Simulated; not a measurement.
Below is a relaxed structure of TeO3. The cell was found from a structure generator's guess, not taken from experiment.

These are results of an electronic-structure code, DFT PBE+D3(BJ), scalar-relativistic, plane waves, PAW, not measurements. Cutoff 420 eV, Γ-centred mesh, Gaussian smearing, no spin polarisation.

```
Te O
1.0
    -1.83263    1.83263    5.10760
     1.83263   -1.83263    5.10760
     1.83263    1.83263   -5.10760
Te O
1 3
Direct
  0.06164 0.06164 0.00000
  0.23634 0.23634 0.00000
  0.99167 0.49167 0.50000
  0.49167 0.99167 0.50000
```

Formation energies are uncorrected and refer to the elements' standard structures at the same level (O₂ as a molecule).

Q: What space group does it have?

A: I4mm (No. 107). Conventional cell: a = 3.665 Å, c = 10.215 Å. Te has 1 O at 1.78 Å and 4 O at 1.97 Å; O on a site of symmetry 4mm is surrounded by 1 Te at 1.78 Å; O on a site of symmetry 2mm is surrounded by 2 Te at 1.97 Å.

Q: What is its formation energy per atom?

A: −0.44 eV/atom. Whether it is stable depends on the other phases of the system, which aren't compared here.

Q: Is it a metal?

A: Yes, bands cross the Fermi level on the 18×18×18 mesh.

The last run used an 18×18×18 mesh for its 4-atom cell and Gaussian smearing of 0.10 eV. These runs have no spin–orbit coupling, which can matter for Te. A structure relaxed within its symmetry needn't be a true minimum.

Wall-clock times with 4 atoms in the input, where recorded: PBE+D3(BJ) single point, 15 s; PBE+D3(BJ) cell relaxation (2 runs), 3 to 23 min each. They ran on one thread of Intel Xeon at 2.5 GHz (Skylake/Cascade Lake). The times give a sense of scale, and aren't a controlled comparison. The hosts were shared, so the times are rough. The program was a development build.
